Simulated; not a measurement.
All numbers below come from DFT PBE, scalar-relativistic, plane waves, PAW. Settings: cutoff 420 eV, Γ-centred meshes spaced at most about 0.3 Å⁻¹, and about 0.25 Å⁻¹ or finer for metals (2π included), Gaussian smearing. No spin polarisation in the final relaxations.

These are static total energies at zero pressure. All come from trial cells, and lower structures may exist.

Question: These unrelaxed guesses for Mg3C are each relaxed within their symmetry. Order them by the energy at which they end, lowest first.
1.

```
Mg C
1.0
     4.20037    0.00000    0.00000
     0.00000    4.20037    0.00000
     0.00000    0.00000    3.96261
Mg C
3 1
Direct
  0.00000 0.50000 0.50000
  0.50000 0.00000 0.50000
  0.50000 0.50000 0.00000
  0.00000 0.00000 0.00000
```

2.

```
Mg C
1.0
     4.16097    0.00000    0.00000
    -2.08049    3.60351    0.00000
     0.00000    0.00000    4.39148
Mg C
3 1
Direct
  0.00000 0.00000 0.50000
  0.33333 0.66667 0.00000
  0.66667 0.33333 0.00000
  0.00000 0.00000 0.00000
```

Answer: 2 (ends in P6/mmm, 0 meV/atom), 1 (ends in Pm-3m, Cu3Au (L1_2) type, 211 meV/atom). Even the lowest end lies +0.64 eV/atom against the elements.

Cells relaxed within their symmetry can be saddle points. Some candidate types were left out of the draw beforehand, so a known form may be missing.

Cost: of two of the runs behind this (PBE cell relaxation; inputs of 4 atoms), the shorter took 8.8 s of wall time and the longer 27 s, on one thread of Intel Xeon 6975P-C (Granite Rapids). Launch command: `dft run input.yaml --threads 1 --pin off --max-ram 2048MiB --backend cpu --events-out ev --progress --plain --runs-dir out`. The hosts were shared with other jobs. The program was a development build.
